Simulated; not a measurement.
Stability test of a TaN2 cell

Theory: DFT PBE, scalar-relativistic, plane waves, PAW. Cutoff 420 eV; k points 12×12×6 on the computed 6-atom cell (Γ-centred); Gaussian smearing, width 0.10 eV; no spin polarisation.

The cell below (6 atoms, P4/nmm (No. 129)) is relaxed within its symmetry. It is a trial structure, and others of TaN2 can lie lower.

```xyz
6
Lattice="3.0485 0.0000 0.0000 0.0000 3.0485 0.0000 0.0000 0.0000 5.9973" Properties=species:S:1:pos:R:3 pbc="T T T"
Ta    0.0000    1.5242    4.4193
Ta    1.5242    0.0000    1.5780
N     0.0000    0.0000    0.0000
N     1.5242    1.5242    0.0000
N     0.0000    1.5242    2.2149
N     1.5242    0.0000    3.7824
```

For the test it was strained at random by about 1.5 %, the atoms were moved at random (σ = 0.05 Å), and all was relaxed without symmetry on a coarse k mesh with 0.1 eV smearing.

The k mesh leaves about 4 meV/atom of noise in metals. Spin–orbit coupling is left out.

Task: Is the structure stable against such a distortion?

Result: It returns to P4/nmm (No. 129), within 1 meV/atom of the start's energy. No instability shows in this cell, though one random start can't exclude a very soft mode.

Cost: 3 runs of about 3.6 core-minutes in all, on Intel Xeon Platinum 8488C (Sapphire Rapids) (shared hosts).